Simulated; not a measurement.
**Cd started on a Si site next to Cd started on a Si site in β-Si3N4, 42 atoms, charge 0**

Method: DFT, PBEsol, PAW, plane waves.

Command:

```sh
dft run in.yaml --threads 7 --pin off --max-ram 13300MiB --runs-dir r --events-out ev --progress --plain
```

The input less its lattice and atoms (starting moments on atoms near the defect: 2 μB in all):

```yaml
crystal:
  symmetry: { detect: false }
kpoints:
  mp_grid: { grid: [1, 1, 1], shift: [0.25, 0.25, 0.25] }
hamiltonian:
  xc: pbesol
magnetization:
  spin_polarized: true
scf:
  occupations: { method: fermi_dirac, width: 0.01 }
relax:
  f_tol: 0.03
  max_steps: 80
  escape_saddle: false
  adjacent_minimum: "off"
output:
  forces: true
  eigenvalues: true
  populations: true
```

Start:

```xyz
42
Lattice="7.6247 0.0000 0.0000 -3.8124 6.6032 0.0000 0.0000 0.0000 8.7313" Properties=species:S:1:pos:R:3 pbc="T T T"
Si   -1.5942    5.0433    0.7280
Si   -1.6019    5.0230    3.6260
Si   -1.5928    5.0421    6.5553
Si    0.2418    2.6920    6.5692
Si    1.3845    5.4522    0.7045
Si    1.3548    5.4604    3.6116
Si    1.3884    5.4703    6.5574
Si    5.4237    1.5364    2.1824
Si    5.4233    1.5387    5.0837
Si    5.4737    1.5654    7.9829
Si    3.5799    3.9086    2.1560
Si    3.5628    3.9263    5.1358
Si    3.5655    3.8863    8.0292
Si    2.4389    1.1229    2.1640
Si    2.4288    1.1392    5.0997
Si    2.4354    1.1400    7.9945
Cd    0.2180    2.6665    0.7169
Cd    0.2307    2.6935    3.6510
N     0.0012    4.4091    0.7271
N     0.0101    4.4000    3.6581
N    -0.0148    4.4109    6.5621
N     3.8065    2.1948    2.1765
N     3.8169    2.1960    5.0760
N     3.7408    2.2053    8.0115
N     2.3957    0.1970    0.7653
N     2.3921    0.1844    3.6533
N     2.3972    0.1762    6.5555
N     6.2513    1.9792    0.7290
N     6.2705    1.9940    3.6133
N     6.2571    1.9686    6.5750
N     2.8009    4.4438    0.7400
N     2.7572    4.4369    3.6246
N     2.7787    4.4239    6.5340
N     1.4317    6.4487    2.2044
N     1.4264    6.4202    5.1046
N     1.4320    6.4253    7.9961
N    -2.4229    4.6153    2.1888
N    -2.4616    4.6042    5.1018
N    -2.4001    4.6260    8.0143
N     1.0436    2.2177    2.1834
N     0.9973    2.1773    5.0473
N     1.0057    2.1801    7.9752
```

Steps:

```json
{"step": "start", "energy less the first (eV)": "0.000", "largest force component (eV/Å)": "12.688"}
{"step": "1", "energy less the first (eV)": "-9.179", "largest force component (eV/Å)": "4.758"}
{"step": "2", "energy less the first (eV)": "-11.395", "largest force component (eV/Å)": "1.479"}
{"step": "3", "energy less the first (eV)": "-11.802", "largest force component (eV/Å)": "1.279"}
{"step": "4", "energy less the first (eV)": "-12.081", "largest force component (eV/Å)": "0.843"}
{"step": "5", "energy less the first (eV)": "-12.292", "largest force component (eV/Å)": "0.761"}
{"step": "6", "energy less the first (eV)": "-12.487", "largest force component (eV/Å)": "0.680"}
{"step": "7", "energy less the first (eV)": "-12.594", "largest force component (eV/Å)": "0.567"}
{"step": "8", "energy less the first (eV)": "-12.685", "largest force component (eV/Å)": "0.199"}
{"step": "9", "energy less the first (eV)": "-12.688", "largest force component (eV/Å)": "0.130"}
{"step": "10", "energy less the first (eV)": "-12.690", "largest force component (eV/Å)": "0.024"}
```

A structure on the way, about -11.40 eV from the start:

```
Si Cd N
1.0
     7.62472    0.00000    0.00000
    -3.81236    6.60320    0.00000
     0.00000    0.00000    8.73130
Si Cd N
16 2 24
Direct
  0.16719 0.77099 0.08336
  0.16566 0.77078 0.41599
  0.16960 0.75195 0.75053
  0.22436 0.39022 0.75064
  0.60181 0.84167 0.08319
  0.60203 0.84121 0.41619
  0.58713 0.82275 0.74991
  0.82729 0.24073 0.24939
  0.81967 0.23433 0.58653
  0.82403 0.23402 0.91325
  0.76324 0.60088 0.24995
  0.76505 0.59779 0.58445
  0.76295 0.59374 0.91691
  0.42482 0.15644 0.24843
  0.41167 0.16169 0.58908
  0.41244 0.16206 0.90973
  0.24594 0.41233 0.08254
  0.24060 0.41098 0.41848
  0.34596 0.70370 0.09271
  0.34429 0.70161 0.41170
  0.32844 0.65058 0.74996
  0.67190 0.34421 0.24904
  0.66469 0.33779 0.58866
  0.66522 0.33594 0.91175
  0.33647 0.02864 0.07976
  0.33810 0.02797 0.41922
  0.34496 0.00934 0.74957
  0.94646 0.30114 0.08018
  0.94394 0.30057 0.41990
  0.96654 0.30110 0.74988
  0.69921 0.67764 0.08210
  0.69906 0.67782 0.41788
  0.70150 0.67560 0.75022
  0.67618 0.98162 0.25035
  0.66476 0.97332 0.58823
  0.66599 0.97238 0.91186
  0.02531 0.71041 0.24976
  0.02602 0.69828 0.58407
  0.02578 0.69863 0.91663
  0.30980 0.29215 0.25123
  0.29721 0.30172 0.60109
  0.29690 0.29948 0.89659
```

End:

```
Si Cd N
1.0
     7.62472    0.00000    0.00000
    -3.81236    6.60320    0.00000
     0.00000    0.00000    8.73130
Si Cd N
16 2 24
Direct
  0.16764 0.76490 0.08044
  0.16903 0.76494 0.41946
  0.17350 0.75806 0.75025
  0.23067 0.39705 0.75238
  0.60833 0.84575 0.08024
  0.60368 0.84315 0.41865
  0.59639 0.83180 0.75008
  0.81329 0.24532 0.24792
  0.83035 0.24124 0.58661
  0.83127 0.24317 0.91521
  0.76703 0.60209 0.24943
  0.76740 0.59973 0.58469
  0.76596 0.59809 0.91434
  0.40014 0.15105 0.24937
  0.41361 0.16448 0.59033
  0.41430 0.16705 0.90927
  0.25557 0.40669 0.10385
  0.25290 0.40039 0.40132
  0.35130 0.70137 0.07594
  0.34797 0.69723 0.42611
  0.33598 0.65885 0.75109
  0.64687 0.34141 0.24882
  0.66941 0.33998 0.58971
  0.66882 0.33941 0.90715
  0.34227 0.02556 0.07583
  0.34389 0.02587 0.42229
  0.35161 0.01346 0.75071
  0.94478 0.32173 0.08443
  0.94258 0.32225 0.41502
  0.97604 0.31530 0.75040
  0.70167 0.67845 0.08212
  0.69869 0.67610 0.41685
  0.70146 0.67676 0.74942
  0.67597 0.98174 0.24980
  0.68226 0.97989 0.58699
  0.68385 0.98113 0.91190
  0.02858 0.70544 0.25037
  0.02777 0.70493 0.58539
  0.02713 0.70364 0.91451
  0.18531 0.16762 0.24658
  0.29669 0.30012 0.60548
  0.30814 0.31301 0.90016
```

The run converged.

Time: 120 s of wall time on 7 threads of a Neoverse-V2 processor, on a host shared with other runs; peak host memory 1.3 GiB.

(1) How much energy did the relaxation gain, and which atom moved most?

The moment started at 2 μB and ended at 0.0 μB; no other spin state is shown. The program warned that the state may not be the lowest. The one k point has no symmetry partners, which can distort the end along one axis.

## Answers

(1) 12.69 eV in 10 steps, from a start with small random displacements; atom 40 (N) moved 1.14 Å, the median atom 0.10 Å (drift of the whole cell removed).
